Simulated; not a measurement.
Phonon spectrum of Al₅InN₆

Method: DFT PBE, scalar-relativistic, plane waves, PAW. Plane waves to 420 eV; Γ-centred k mesh 8×8×2; fixed occupations. No spin polarisation. Phonons by linear response, acoustic sum rule imposed.

Relaxed structure:
```
CELL_PARAMETERS angstrom
3.18479 0.00000 0.00000
0.00000 3.18479 0.00000
0.00000 0.00000 13.54527
ATOMIC_POSITIONS crystal
Al 0.00000 0.00000 0.84165
Al 0.50000 0.50000 0.00000
Al 0.00000 0.00000 0.15835
Al 0.50000 0.50000 0.31692
Al 0.50000 0.50000 0.68308
In 0.00000 0.00000 0.50000
N 0.50000 0.00000 0.07917
N 0.00000 0.50000 0.23756
N 0.50000 0.00000 0.39421
N 0.00000 0.50000 0.60579
N 0.50000 0.00000 0.76244
N 0.00000 0.50000 0.92083
```

The structure comes from a generated guess, relaxed at this level; another structure or a mixture of phases may lie lower. The q mesh is coarse, so values between its points are rough.

Force constants from linear response on a 2×2×1 q mesh.

(1) Is the structure dynamically stable on the q mesh?

(2) Give the frequencies (cm⁻¹) at the zone-boundary points of high symmetry (interpolated where a point lies off the q mesh).

Answers

(1) Yes, on this mesh: no mode is imaginary.

(2)
```
point                  q                                                                                                                                      frequencies
    X  0.000 0.500 0.000   81 132 171 189 232 240 240 242 247 249 307 311 356 418 472 478 492 520 523 587 601 604 610 612 614 616 617 618 626 633 649 681 695 699 717 720
    M  0.500 0.500 0.000  137 173 173 327 335 339 339 342 351 352 373 373 444 444 511 511 554 554 572 573 605 605 610 610 611 611 612 616 618 633 657 658 660 680 682 683
    Z  0.000 0.000 0.500       61 61 78 78 84 113 161 161 230 230 265 286 286 327 327 328 442 505 508 508 622 622 624 624 628 628 630 630 631 631 673 691 744 776 806 826
    R  0.000 0.500 0.500   81 130 168 189 232 242 247 247 249 249 298 298 364 428 466 469 492 525 528 582 595 612 614 614 615 616 617 618 621 629 649 679 696 702 717 720
    A  0.500 0.500 0.500  137 173 173 331 335 336 336 336 351 354 377 377 440 440 513 513 554 554 572 573 606 606 609 609 611 611 612 616 618 633 657 658 660 679 682 683
```

Time and hardware: the PBE phonon run behind this took 11 min on 4 threads of Intel Xeon Platinum 8259CL (Skylake/Cascade Lake), with a peak memory of 2 GiB. The command was `dft run input.yaml --threads 4 --pin off --max-ram 8192MiB --backend cpu --events-out ev --progress --plain --runs-dir out`. The host was shared with other jobs. The program was a development build.
